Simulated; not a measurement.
Method: DFT PBE, scalar-relativistic, plane waves, PAW. All cells share a 420 eV cutoff and Γ-centred k meshes spaced at most about 0.3 Å⁻¹ (about 0.25 or finer for metals, 2π included). No spin polarisation in the final relaxations.

Temperature and zero-point effects are left out. All come from trial cells, and lower structures may exist.

Question: Order these relaxed structures of ZrH by energy, lowest first, with the energy over the lowest of them.
1.

Space group Pm-3m (No. 221). a = 4.371 Å, b = 4.371 Å, c = 4.371 Å, α = 90.00°, β = 90.00°, γ = 90.00°
| atom | site | symmetry | x | y | z |
| --- | --- | --- | --- | --- | --- |
| Zr | 3c | 4/mm.m | 0.5000 | 0.0000 | 0.5000 |
| H | 3d | 4/mm.m | 0.0000 | 0.5000 | 0.0000 |

2.

Space group Pm-3m (No. 221). a = 2.919 Å, b = 2.919 Å, c = 2.919 Å, α = 90.00°, β = 90.00°, γ = 90.00°
```tsv
atom	site	symmetry	x	y	z
Zr	1a	m-3m	0.0000	0.0000	0.0000
H	1b	m-3m	0.5000	0.5000	0.5000
```

Answer: 1 (0 meV/atom), 2 (355 meV/atom). Forms: 1 Pm-3m; 2 caesium chloride type, Pm-3m. Counting H atoms around Zr (those within 1.25 times the shortest such distance or 1.15 times the sum of covalent radii): cell 1 has Zr 4; cell 2 has Zr 8.

With hydrogen, zero-point motion can shift such differences by 10 meV/atom or more. A magnetic state wasn't ruled out in cells without spin, among them Pm-3m at 13.9 Å³/atom, Pm-3m at 12.4 Å³/atom. Cells relaxed within their symmetry can be saddle points. The part of the Crystallography Open Database at hand lists ZrH in space group No. 131, which no cell shown has. Some candidate types were left out of the draw beforehand, so a known form may be missing.

Time and hardware: of two of the runs behind this (PBE cell relaxation; inputs of 2 to 6 atoms), the shorter needed 5.3 s of wall time and the longer 6.3 s, on one thread of AMD EPYC 9R45 (Zen 5). Launch command: `dft run input.yaml --threads 1 --pin off --max-ram 2048MiB --backend cpu --events-out ev --progress --plain --runs-dir out`. The hosts were shared, so the times are rough. The program was a development build.
